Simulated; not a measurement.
input.yaml

```yaml
crystal:
  lattice:
    - [4.7721638919, 0.0, 0.0]
    - [-2.386081946, 4.1328151614, 0.0]
    - [0.0, 0.0, 2.8523644042]
  atoms:
    - { symbol: Au, position: [1.0, 0.0, 0.0] }
    - { symbol: Au, position: [0.3333333333, 0.6666666667, 0.5] }
    - { symbol: Au, position: [0.6666666667, 0.3333333333, 0.5] }
hamiltonian:
  xc: revpbe
  pseudopotentials:
    kind: paw
    paw:
      Au: "pseudopotentials/Au.paw"
basis:
  ecutwfc: 420
  fft_grid_basis: typed
kpoints:
  mp_grid: { grid: [10, 10, 15], shift: [0, 0, 0] }
magnetization:
  spin_polarized: false
scf:
  occupations: { method: fermi_dirac, width: 0.1 }
```

Terminal output

```
Engine: dft, aarch64-unknown-linux-gnu
Pseudopotentials: kind: paw
Pseudopotential: Au, paw, valence charge 19, recommended cutoff 420 eV (normal) 
Functional definition: revPBE
  parameter kappa = 1.245
  parameter beta = 0.06672455060314922
  exchange = pbe_x(kappa = kappa, mu = beta*pi^2/3)
  correlation = pbe_c(beta = beta)
Crystal: 3 atoms, lattice volume = 56.256 Å³
Basis set: ecut = 420 eV, 1119 PW (Γ)
Bands: 33, of which v1, the nominal top of the filled ones, is band 29 counted from 1 (28 counted from 0)
Symmetry: 24 space group operations
Space group: P6/mmm (ITA 191), of the structure as read, at distance tolerance 3.8e-5 Å
k-points: 112 of 1500
Non-local potential: Au, projectors of the file, l = 0: 3, l = 1: 2, l = 2: 2, l = 3: 1
PAW form: soft (Blöchl's): semilocal exchange-correlation on the pseudo side does not see the compensation charge
PAW frozen core: Au, regenerated for the run's functional, and the local potential with it (the file was generated under x = pbe(κ = 0.804, μ = 0.2195149727645171), c = pbe(β = 0.06672455060314922))
PAW one-centre angular grid: Au, 590 points (default); XC on 64 Gauss nodes
Initial density: superposition of atomic densities (neutral atoms: chi_scale 0, normalization atom), corrected by the library's trained network
Initial wavefunctions: pseudopotential atomic-orbital guess
Functional: x = revpbe(κ = 1.245, μ = 0.2195149727645171), c = pbe(β = 0.06672455060314922)
SCF iter   1: F=—  HF=-39478.048714 eV  |F-HF|=—  |Δ(HF+E_count)|=         —  Δρ=3.67e-3  dr2=6.65e-3  ethr=1.77e-3  ⟨swp⟩=5.3  Hψ=12224  notcnv=0
SCF iter   2: F=—  HF=-39478.049880 eV  |F-HF|=—  |Δ(HF+E_count)|=   1.17e-3  Δρ=1.73e-3  dr2=1.25e-3  ethr=1.17e-5  ⟨swp⟩=2.2  Hψ=6158  notcnv=0
SCF iter   3: F=—  HF=-39478.049989 eV  |F-HF|=—  |Δ(HF+E_count)|=   1.09e-4  Δρ=4.49e-4  dr2=6.08e-5  ethr=2.20e-6  ⟨swp⟩=2.0  Hψ=5380  notcnv=0
SCF iter   4: F=—  HF=-39478.050026 eV  |F-HF|=—  |Δ(HF+E_count)|=   3.67e-5  Δρ=7.06e-5  dr2=1.95e-6  ethr=1.07e-7  ⟨swp⟩=2.0  Hψ=6598  notcnv=0
SCF iter   5: F=—  HF=-39478.050026 eV  |F-HF|=—  |Δ(HF+E_count)|=   4.55e-7  Δρ=1.75e-5  dr2=1.34e-7  ethr=3.42e-9  ⟨swp⟩=2.1  Hψ=5603  notcnv=0
SCF iter   6: F=-39478.050026 eV  HF=-39478.050026 eV  |F-HF|=1.09e-9  |Δ(HF+E_count)|=   3.22e-8  Δρ=3.78e-6  dr2=5.79e-9  ethr=1.75e-10  ⟨swp⟩=2.3  Hψ=7375  notcnv=0
SCF 1 converged in 6 iterations: F = -39478.050026 eV  dr2 = 5.79e-9
SCF converged after 6 iterations
Free energy (F): -39478.050026 eV
Harris-Foulkes:  -39478.050026 eV  (|F-HF|=1.09e-9)
Internal energy: -39478.020665 eV  (E = F + TS)
E sigma→0 (E₀):  -39478.035346 eV
Entropy (-TS):   -0.029361 eV (-9.787 meV/atom)
Fermi energy:    18.206696 eV
--- Per-component energies (eV) ---
  E_band       = -737.994085
  E_kinetic    = 1812.004804
  E_local      = -5564.038334  (includes V_loc(G=0)·N_el)
  E_nonlocal   = 222.028966
  E_hartree    = 2349.581215
  E_xc         = -682.848009
  E_vxc        = -823.070769  (∫ρ·V_xc dr)
  E_paw        = -29150.667079  (= ΣΔE_a)
  E_vpaw       = -1084.087340  (= ΣTr[D̂ρ^β])
  E_aug_tail   = 0.004354  (compensation charges beyond the density's cutoff)
  E_ewald      = -8463.984056
  E_core_change = -0.102527  (= ΣΔE_core)
  E_smearing   = -0.029361  (= −TS)
  E_closure    = 0.000000  (closes the sum)
  Σ components = -39478.050026   (vs F -39478.050026, Δ=0.00e0)
```

Run time: the run behind this (3 atoms in its input) needed 4 s of wall time on 2 threads of Arm Neoverse V1. The host was shared, so the time is rough. The program was a development build.
